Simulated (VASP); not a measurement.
# Ge48H18O in VASP: single point with PBE+D3(BJ)

Aim: the single point of Ge48H18O with PBE+D3(BJ).

Program: VASP 6.6.1. These are calculated values, not measurements. Logs are shortened: lines on timing, memory, paths and dates and some standing lists are left out, and cuts for length are marked.

### 1 The slab as given

The cell holds a slab with vacuum, 67 atoms: a = 11.316 Å, b = 11.316 Å, c = 23.742 Å, α = 90.00°, β = 90.00°, γ = 90.00°.

The cell was built by a generator and needn't be a form met in nature.

### 2 Single point, PBE+D3(BJ)

File INCAR:

```
SYSTEM = Ge48H18O
ALGO = Fast ; EDIFF = 1E-7
ENCUT = 400 ; GGA = PE
ISIF = 2 ; ISMEAR = 0
ISYM = 0 ; IVDW = 12
LASPH = .True. ; LCHARG = .False.
LREAL = Auto ; LWAVE = .False.
NELM = 80 ; PREC = Accurate
SIGMA = 0.05
```

File KPOINTS:

```
k-points
0
Gamma
  1 1 1
  0 0 0
```

File POSCAR:

```
Ge48H18O
1.0
    8.0016203359      8.0016203359      0.0000000000
   -8.0016203359      8.0016203359      0.0000000000
    0.0000000000      0.0000000000     23.7419000000
Ge H O
48 18 1
Direct
    0.7005149941      0.2994850059      0.4246458792
    0.7994850059      0.7005149941      0.4246458792
    0.0494850059      0.9505149941      0.4524448338
    0.2994850059      0.2005149941      0.4246458792
    0.9505149941      0.5494850059      0.4524448338
    0.2005149941      0.7994850059      0.4246458792
    0.4505149941      0.0494850059      0.4524448338
    0.5494850059      0.4505149941      0.4524448338
    0.8750000000      0.3750000000      0.3831791053
    0.8750000000      0.8750000000      0.3831791053
    0.1250000000      0.1250000000      0.3831791053
    0.3750000000      0.3750000000      0.3831791053
    0.1250000000      0.6250000000      0.3831791053
    0.3750000000      0.8750000000      0.3831791053
    0.6250000000      0.1250000000      0.3831791053
    0.6250000000      0.6250000000      0.3831791053
    0.0000000000      0.2500000000      0.3236008913
    0.0000000000      0.7500000000      0.3236008913
    0.2500000000      0.0000000000      0.3236008913
    0.5000000000      0.2500000000      0.3236008913
    0.2500000000      0.5000000000      0.3236008913
    0.5000000000      0.7500000000      0.3236008913
    0.7500000000      0.0000000000      0.3236008913
    0.7500000000      0.5000000000      0.3236008913
    0.8750000000      0.1250000000      0.2640226772
    0.8750000000      0.6250000000      0.2640226772
    0.1250000000      0.8750000000      0.2640226772
    0.3750000000      0.1250000000      0.2640226772
    0.1250000000      0.3750000000      0.2640226772
    0.3750000000      0.6250000000      0.2640226772
    0.6250000000      0.8750000000      0.2640226772
    0.6250000000      0.3750000000      0.2640226772
    0.7500000000      0.2500000000      0.2044444632
    0.7500000000      0.7500000000      0.2044444632
    0.0000000000      0.0000000000      0.2044444632
    0.2500000000      0.2500000000      0.2044444632
    0.0000000000      0.5000000000      0.2044444632
    0.2500000000      0.7500000000      0.2044444632
    0.5000000000      0.0000000000      0.2044444632
    0.5000000000      0.5000000000      0.2044444632
    0.8750000000      0.3750000000      0.1448662491
    0.8750000000      0.8750000000      0.1448662491
    0.1250000000      0.1250000000      0.1448662491
    0.3750000000      0.3750000000      0.1448662491
    0.1250000000      0.6250000000      0.1448662491
    0.3750000000      0.8750000000      0.1448662491
    0.6250000000      0.1250000000      0.1448662491
    0.6250000000      0.6250000000      0.1448662491
    0.9510221023      0.2989778977      0.1052990704
    0.7989778977      0.4510221023      0.1052990704
    0.9510221023      0.7989778977      0.1052990704
    0.7989778977      0.9510221023      0.1052990704
    0.2010221023      0.0489778977      0.1052990704
    0.0489778977      0.2010221023      0.1052990704
    0.4510221023      0.2989778977      0.1052990704
    0.2989778977      0.4510221023      0.1052990704
    0.2010221023      0.5489778977      0.1052990704
    0.0489778977      0.7010221023      0.1052990704
    0.4510221023      0.7989778977      0.1052990704
    0.2989778977      0.9510221023      0.1052990704
    0.7010221023      0.0489778977      0.1052990704
    0.5489778977      0.2010221023      0.1052990704
    0.7010221023      0.5489778977      0.1052990704
    0.5489778977      0.7010221023      0.1052990704
    0.3081608730      0.7014867067      0.5180434633
    0.2085281809      0.7818241320      0.5406278621
    0.2459374383      0.7540625617      0.5068744562
```

Potentials or basis: VASP PAW PBE potentials, release 64 (Ge_d, H, O).

The run is started by

```
$ cat potpaw_PBE.64/Ge_d/POTCAR potpaw_PBE.64/H/POTCAR potpaw_PBE.64/O/POTCAR > POTCAR
$ mpirun -np 8 vasp_gam > vasp.out
```

OUTCAR:

```text
SYSTEM = Ge48H18O
   EDIFF = 1E-7
   ENCUT = 400
   GGA = PE
   ISIF = 2
   ISMEAR = 0
   ISYM = 0
   IVDW = 12
   LASPH = .True.
   LREAL = Auto
   NELM = 80
   PREC = Accurate
 IVDW          = 12

 ion  position               nearest neighbor table
   1  0.701  0.299  0.425-   9 2.37  15 2.37   8 2.51
   2  0.799  0.701  0.425-  10 2.37  16 2.37   5 2.51
   3  0.049  0.951  0.452-   6 2.51  10 2.71  11 2.71
   4  0.299  0.201  0.425-  11 2.37  12 2.37   7 2.51
   5  0.951  0.549  0.452-   2 2.51   9 2.71  13 2.71
   6  0.201  0.799  0.425-  67 2.08  14 2.37  13 2.37   3 2.51
   7  0.451  0.049  0.452-   4 2.51  14 2.71  15 2.71
   8  0.549  0.451  0.452-   1 2.51  12 2.71  16 2.71
   9  0.875  0.375  0.383-   1 2.37  17 2.45  24 2.45   5 2.71
  10  0.875  0.875  0.383-   2 2.37  18 2.45  23 2.45   3 2.71
  11  0.125  0.125  0.383-   4 2.37  17 2.45  19 2.45   3 2.71
  12  0.375  0.375  0.383-   4 2.37  20 2.45  21 2.45   8 2.71
  13  0.125  0.625  0.383-   6 2.37  18 2.45  21 2.45   5 2.71
  14  0.375  0.875  0.383-   6 2.37  19 2.45  22 2.45   7 2.71
[... 32 lines left out ...]
  47  0.625  0.125  0.145-  61 1.54  62 1.54  33 2.45  39 2.45
  48  0.625  0.625  0.145-  63 1.54  64 1.54  34 2.45  40 2.45
  49  0.951  0.299  0.105-  41 1.54
  50  0.799  0.451  0.105-  41 1.54
  51  0.951  0.799  0.105-  42 1.54
  52  0.799  0.951  0.105-  42 1.54
  53  0.201  0.049  0.105-  43 1.54
  54  0.049  0.201  0.105-  43 1.54
[... 10 lines left out ...]
  65  0.308  0.701  0.518-  67 0.96
  66  0.209  0.782  0.541-  67 0.96
  67  0.246  0.754  0.507-  65 0.96  66 0.96   6 2.08

IMPORTANT INFORMATION: All symmetrisations will be switched off!
NOSYMM: (Re-)initialisation of all symmetry stuff for point group C_1.

----------------------------------------------------------------------------------------

                                     Primitive cell

  volume of cell :    3040.1944

  direct lattice vectors                    reciprocal lattice vectors
     8.001620336  8.001620336  0.000000000     0.062487344  0.062487344  0.000000000
    -8.001620336  8.001620336  0.000000000    -0.062487344  0.062487344  0.000000000
     0.000000000  0.000000000 23.741900000     0.000000000  0.000000000  0.042119628

  length of vectors
    11.316000000 11.316000000 23.741900000     0.088370449  0.088370449  0.042119628

  position of ions in fractional coordinates (direct lattice)
     0.700514994  0.299485006  0.424645879
     0.799485006  0.700514994  0.424645879
     0.049485006  0.950514994  0.452444834
     0.299485006  0.200514994  0.424645879
     0.950514994  0.549485006  0.452444834
     0.200514994  0.799485006  0.424645879
[... 59 lines left out ...]
     0.208528181  0.781824132  0.540627862
     0.245937438  0.754062562  0.506874456

  ion indices of the primitive-cell ions
   primitive index   ion index
                 1           1
                 2           2
                 3           3
                 4           4
                 5           5
                 6           6
[... 59 lines left out ...]
                66          66
                67          67

----------------------------------------------------------------------------------------

 KPOINTS: k-points

Automatic generation of k-mesh.
 Grid dimensions read from file:
 generate k-points for:    1    1    1

 Generating k-lattice:

  Cartesian coordinates                     Fractional coordinates (reciprocal lattice)
     0.062487344  0.062487344  0.000000000     1.000000000  0.000000000  0.000000000
    -0.062487344  0.062487344  0.000000000     0.000000000  1.000000000  0.000000000
     0.000000000  0.000000000  0.042119628     0.000000000  0.000000000  1.000000000

  Length of vectors
     0.088370449  0.088370449  0.042119628

  Shift w.r.t. Gamma in fractional coordinates (k-lattice)
     0.000000000  0.000000000  0.000000000

 Subroutine IBZKPT returns following result:
 ===========================================

 Found      1 irreducible k-points:

 Following reciprocal coordinates:
            Coordinates               Weight
  0.000000  0.000000  0.000000      1.000000
   k-points           NKPTS =      1   k-points in BZ     NKDIM =      1   number of bands    NBANDS=    424
   number of dos      NEDOS =    301   number of ions     NIONS =     67
   total plane-waves  NPLWV = ******
   dimension x,y,z NGX =    80 NGY =   80 NGZ =  160
   dimension x,y,z NGXF=   160 NGYF=  160 NGZF=  320
   ions per type =              48  18   1
   NGX,Y,Z   is equivalent  to a cutoff of  11.75, 11.75, 11.20 a.u.
   NGXF,Y,Z  is equivalent  to a cutoff of  23.51, 23.51, 22.41 a.u.
 SYSTEM =  Ge48H18O
   PREC   = accura    normal or accurate (medium, high low for compatibility)
   ISTART =      0    job   : 0-new  1-cont  2-samecut
   ICHARG =      2    charge: 1-file 2-atom 10-const
   ISPIN  =      1    spin polarized calculation?
   LNONCOLLINEAR =      F non collinear calculations
   LSORBIT =      F    spin-orbit coupling
   LASPH  =      T    aspherical Exc in radial PAW
   ENCUT  =  400.0 eV  29.40 Ry    5.42 a.u.  18.45 18.45 38.72*2*pi/ulx,y,z
   NELM   =     80;   NELMIN=  2; NELMDL= -5     # of ELM steps
   EDIFF  = 0.1E-06   stopping-criterion for ELM
   LREAL  =      T    real-space projection
   EDIFFG = 0.1E-05   stopping-criterion for IOM
   NSW    =      0    number of steps for IOM
   IBRION =     -1    ionic relax: 0-MD 1-quasi-New 2-CG
   NFREE  =      0    steps in history (QN), initial steepest desc. (CG)
   ISIF   =      2    stress and relaxation
   ISYM   =      0    0-nonsym 1-usesym 2-fastsym
   POTIM  = 0.5000    time-step for ionic-motion
   TEBEG  =    0.0;   TEEND  =   0.0 temperature during run
   PSTRESS=    0.0 pullay stress
   NELECT =     696.0000    total number of electrons
   NUPDOWN=      -1.0000    fix difference up-down
   EMIN   =  10.00;   EMAX   =-10.00  energy-range for DOS
   EFERMI =   0.00;   METHOD = LEGACY
   ISMEAR =     0;   SIGMA  =   0.05  broadening in eV -4-tet -1-fermi 0-gaus
   EFERMI_NEDOS =   21; number of points for ismear=-14 and -15
   IALGO  =     68    algorithm
   IMIX   =      4    mixing-type and parameters
     AMIX     =   0.40;   BMIX     =  1.00
     AMIX_MAG =   1.60;   BMIX_MAG =  1.00
  volume/ion in A,a.u.               =      45.38       306.21
  Fermi-wavevector in a.u.,A,eV,Ry     =   1.001484  1.892531 13.646245  1.002971
  Thomas-Fermi vector in A             =   2.133909
   LORBIT       =      0    0 simple, 1 ext, 2 COOP (PROOUT), +10 PAW based schemes
   GGA     = PE    functional components
   LHFCALC =     F    Hartree Fock is set to
   AEXX    =    0.0000 exact exchange contribution
   IVDW    =    12    specifies the selected vdW correction
   LEPSILON=     F    determine dielectric tensor
   LRPA    =     F    only Hartree local field effects (RPA)
 non-spin polarized calculation
 RMM-DIIS sequential band-by-band and
 Gauss-broadening in eV      SIGMA  =   0.05
  energy-cutoff  :      400.00
  volume of cell :     3040.19
 maximum number of plane-waves:     27645
 NGX is ok and might be reduce to    80
   NGX = 37   NGY = 37   NGZ = 77

 number of electron     695.9999427 magnetization

 Free energy of the ion-electron system (eV)
  ---------------------------------------------------
  ext. energy  EPLUGINS =         0.00000000
  ---------------------------------------------------
  free energy    TOTEN  =      -269.27251235 eV

  energy without entropy =     -269.23102072  energy(sigma->0) =     -269.25176653

 E-fermi :  -1.0414     XC(G=0):  -4.4343

 val. band max:       -1.0694593903   @ k =   0.0000   0.0000   0.0000
 cond. band min:      -1.0134368446   @ k =   0.0000   0.0000   0.0000
 fundamental gap:      0.0560225456
 Fermi energy:        -1.0413784981

 k-point     1 :       0.0000    0.0000    0.0000
  band No.  band energies     occupation
      1     -25.8927      2.00000
      2     -25.7695      2.00000
      3     -25.7330      2.00000
      4     -25.6186      2.00000
      5     -25.6152      2.00000
      6     -25.6141      2.00000
[... 352 lines left out ...]
    359       0.9143      0.00000
    360       0.9253      0.00000
 [bands above 360 left out]

------------------------ aborting loop because EDIFF is reached ----------------------------------------

 Edisp (eV)  -11.76463

 E8    (eV) :    -5.2834

  FORCE on cell =-STRESS in cart. coord.  units (eV):
  Direction    XX          YY          ZZ          XY          YZ          ZX
  --------------------------------------------------------------------------------------
  -------------------------------------------------------------------------------------
  Total      24.84116     8.93025     0.31445     0.18202    -0.03125     0.34040
  in kB      13.09125     4.70623     0.16571     0.09592    -0.01647     0.17939
  external pressure =        5.99 kB  Pullay stress =        0.00 kB

 VOLUME and BASIS-vectors are now :
 -----------------------------------------------------------------------------
  energy-cutoff  :      400.00
  volume of cell :     3040.19
      direct lattice vectors                 reciprocal lattice vectors
     8.001620336  8.001620336  0.000000000     0.062487344  0.062487344  0.000000000
    -8.001620336  8.001620336  0.000000000    -0.062487344  0.062487344  0.000000000
     0.000000000  0.000000000 23.741900000     0.000000000  0.000000000  0.042119628

 POSITION                                       TOTAL-FORCE (eV/Angst)
 -----------------------------------------------------------------------------------
      3.20889      8.00162     10.08190        -0.120691     -0.001813     -0.528374
      0.79192     12.00243     10.08190         0.134691      0.009252     -0.510578
     -7.20970      8.00162     10.74190        -1.122714     -0.004555     -0.107969
      0.79192      4.00081     10.08190         0.130060     -0.007430     -0.508370
      3.20889     12.00243     10.74190         1.084011      0.016063      0.065104
     -4.79273      8.00162     10.08190        -0.322626     -0.010118     -0.735530
[... 59 lines left out ...]
     -4.58730      7.92442     12.83553        -0.778812     -0.089876      0.533723
     -4.06582      8.00162     12.03416         0.162730      0.018448      0.070590
 -----------------------------------------------------------------------------------
    total drift:                               -0.001278     -0.000437      0.021782

  FREE ENERGIE OF THE ION-ELECTRON SYSTEM (eV)
  ---------------------------------------------------
  free  energy   TOTEN  =      -281.0371462395 eV

  energy  without entropy=     -280.9956546035  energy(sigma->0) =     -281.01640042
```

Run time: 10 min. Hardware: 8 MPI ranks of Intel Xeon Platinum 8488C (Sapphire Rapids), shared host; peak memory 0.58 GiB.

What came out:

```yaml
Free_energy: -281.0371 eV
Largest_force: 1.274 eV/Å
Band_gap_on_the_k_mesh: 0.06 eV, direct
Dispersion_energy_per_atom: -0.176 eV
```

Forces in eV/Å, atoms in the order of the input:
```
Ge  -0.121 -0.002 -0.528
Ge   0.135  0.009 -0.511
Ge  -1.123 -0.005 -0.108
Ge   0.130 -0.007 -0.508
Ge   1.084  0.016  0.065
Ge  -0.323 -0.010 -0.736
Ge   1.089 -0.014  0.068
Ge  -1.102 -0.001  0.011
Ge  -0.099  1.080  0.541
Ge   0.097  1.093  0.559
Ge   0.098 -1.094  0.561
Ge   0.098  1.047  0.524
Ge  -0.233 -1.193  0.364
Ge  -0.227  1.196  0.373
Ge  -0.097 -1.079  0.540
Ge   0.098 -1.050  0.524
Ge   0.009 -0.016  0.276
Ge   0.190 -0.102 -0.452
Ge   0.185  0.101 -0.452
Ge  -0.009  0.000 -0.471
Ge  -0.041  0.007  0.279
Ge  -0.037 -0.010  0.277
Ge   0.009  0.015  0.278
Ge  -0.008  0.004 -0.471
Ge   0.037 -0.001 -0.051
Ge   0.191  0.074 -0.188
Ge  -0.302 -0.002 -0.212
Ge   0.193 -0.072 -0.188
Ge  -0.019  0.010 -0.045
Ge   0.039  0.000 -0.060
Ge  -0.021 -0.007 -0.046
Ge  -0.252 -0.001 -0.189
Ge  -0.046  0.001 -0.198
Ge   0.078 -0.029 -0.174
Ge   0.115  0.001 -0.135
Ge   0.077  0.028 -0.174
Ge  -0.099  0.006 -0.135
Ge  -0.053  0.001 -0.185
Ge  -0.099 -0.007 -0.135
Ge   0.081  0.000 -0.138
Ge   0.055  0.004  0.016
Ge  -0.067  0.018  0.016
Ge  -0.067 -0.018  0.016
Ge  -0.071 -0.006  0.020
Ge   0.050 -0.009  0.013
Ge   0.050  0.008  0.013
Ge   0.055 -0.005  0.017
Ge  -0.072  0.006  0.019
H   -0.068 -0.022  0.036
H    0.060 -0.009  0.042
H   -0.065 -0.016  0.036
H    0.074 -0.028  0.017
H   -0.065  0.016  0.036
H    0.074  0.029  0.017
H   -0.061 -0.010  0.037
H    0.080 -0.016  0.026
H   -0.076  0.021  0.036
H    0.066  0.012  0.041
H   -0.076 -0.021  0.035
H    0.065 -0.012  0.041
H   -0.068  0.022  0.036
H    0.060  0.009  0.042
H   -0.061  0.010  0.037
H    0.080  0.016  0.025
H    0.946  0.084 -0.022
H   -0.779 -0.090  0.534
O    0.163  0.018  0.071
```

Levels at points of the mesh, in eV from the valence-band top:
| k point | band 344 | band 345 | band 346 | band 347 | band 348 | band 349 | band 350 | band 351 | band 352 | band 353 |
| --- | --- | --- | --- | --- | --- | --- | --- | --- | --- | --- |
| (0.00, 0.00, 0.00) | -0.38 | -0.15 | -0.14 | -0.08 | 0.00 | 0.06 | 0.53 | 0.81 | 0.84 | 1.28 |

Caveat: the cutoff is under 1.25 times the usual one of these potentials, so pressure, stress and relaxed cells hold a basis-set (Pulay) error. A hybrid or GW would open this gap; PBE tends to underestimate it.
